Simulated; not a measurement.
**ScAs (rocksalt): zero-pressure volume and bulk modulus with r²SCAN + rVV10**

The task here is to estimate one member of a computed series from the others.

Method: DFT r²SCAN + rVV10, scalar-relativistic, plane waves, PAW.

## The structure to begin with

The structure is cubic, space group Fm-3m (No. 225). The conventional cell has a = 5.487 Å, b = 5.487 Å, c = 5.487 Å, α = 90.00°, β = 90.00°, γ = 90.00°. Around Sc (site symmetry m-3m) lie 6 As at 2.74 Å. As (site symmetry m-3m) has 6 Sc at 2.74 Å in its first shell of neighbours.

Structure file:

```
CELL_PARAMETERS angstrom
0.00000 2.74350 2.74350
2.74350 0.00000 2.74350
2.74350 2.74350 0.00000
ATOMIC_POSITIONS crystal
Sc 0.50000 0.50000 0.50000
As 0.00000 0.00000 0.00000
```

An earlier run at PBE left this cell at 20.650 Å³/atom and -0.12 GPa (8×8×8 mesh), a metal on this mesh.

The first run:

Contents of input.yaml:

```yaml
crystal:
  lattice:
    - [0.0, 2.7435020133, 2.7435020133]
    - [2.7435020133, 0.0, 2.7435020133]
    - [2.7435020133, 2.7435020133, 0.0]
  atoms:
    - { symbol: Sc, position: [0.5, 0.5, 0.5] }
    - { symbol: As, position: [0.0, 0.0, 0.0] }
basis:
  ecutwfc: 500
  ecutrho_ratio: 4
kpoints:
  mp_grid: { grid: [8, 8, 8] }
hamiltonian:
  xc: r2scan
  dispersion: rvv10
scf:
  occupations: { method: gaussian, width: 0.05 }
output:
  forces: true
  stress: true
  eigenvalues: true
```

Started as:

```console
$ dft run input.yaml --threads 4 --pin off --max-ram 8192MiB --backend cpu --events-out ev --progress --plain --runs-dir out
```

Among the steps run: At the given cell; Stepping to 20.443 Å³/atom; Stepping to 20.312 Å³/atom; Volume × 0.98 of the new zero; Volume × 1.02 of the new zero; Volume × 0.96 of the new zero; Volume × 1.04 of the new zero.

One of the session's tables, all rows but one given; the rest of the session is left out.

It belongs to the step «Energy and pressure against volume». 

| volume (Å³/atom) | energy (meV/atom) | pressure (GPa) |
| --- | --- | --- |
| 19.500 | 10.24 | 4.18 |
| 19.906 | ? | ? |
| 20.312 | 0.00 | 0.00 |
| 20.718 | 2.33 | -1.79 |
| 21.125 | 8.98 | -3.39 |

Estimate the missing values for volume (Å³/atom) = 19.906.

Worked estimate for «energy (meV/atom)». A straight line through the neighbours (19.500, 10.24) and (20.312, 0.00) gives 10.24 + (0.00 − 10.24) × (19.906 − 19.500) / (20.312 − 19.500) = 5.12; a parabola fitted to 3 rows on both sides gives 2.64.

As computed: energy (meV/atom): 2.48; pressure (GPa): 1.99. In «energy (meV/atom)» the line misses by +2.64 and the parabola by +0.16.

Timing: 8 of the runs behind this (inputs of 2 atoms) took 0.49 to 1.6 s of wall time each (median 1.6 s), on 4 threads of Arm Neoverse V1. Of these: PBE single point, 0.49 s. The hosts were shared, so the times are rough. The program was a development build.
